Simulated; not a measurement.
**RhO₃: from a trial structure to a relaxed crystal**

These are results of DFT PBE, scalar-relativistic, plane waves, PAW, not measurements. Cutoff 420 eV, Γ-centred k mesh, Gaussian smearing, no spin polarisation in the final step.

A relaxed cell is given with its space group left out.

```xyz
8
Lattice="2.4144 1.3940 4.2248 -2.4144 1.3940 4.2248 0.0000 -2.7879 4.2248" Properties=species:S:1:pos:R:3 pbc="T T T"
Rh    0.0000    0.0000    6.3372
Rh    0.0000    0.0000    0.0000
O    -0.7911   -1.3940    5.2810
O     1.6028    0.0118    5.2810
O    -0.8116    1.3821    5.2810
O     0.7911    1.3940    7.3934
O    -1.6028   -0.0118    7.3934
O     0.8116   -1.3821    7.3934
```

Energies over the elements count from the elements' standard structures at the same level (O₂ as a molecule), with no empirical corrections.

**Question.** What space group does it have?

**Answer.** R-3c (No. 167). Conventional cell: a = 4.829 Å, c = 12.674 Å. Around Rh lie 6 O at 1.92 Å; O is coordinated by 2 Rh at 1.92 Å.

**Question.** How far does it lie from the elements in energy?

**Answer.** -0.30 eV/atom.

**Question.** Is it a metal?

**Answer.** Yes, bands cross the Fermi level on the 12×12×12 mesh.

The final run used a 12×12×12 mesh on its 8-atom cell and 0.10 eV smearing. The k mesh leaves about 4 meV/atom of noise in metals. The cell came from a trial start, so RhO₃ may not exist in this structure.

Cost: 3 runs of about 2.9 core-minutes in all, on Arm Neoverse V2 (shared hosts).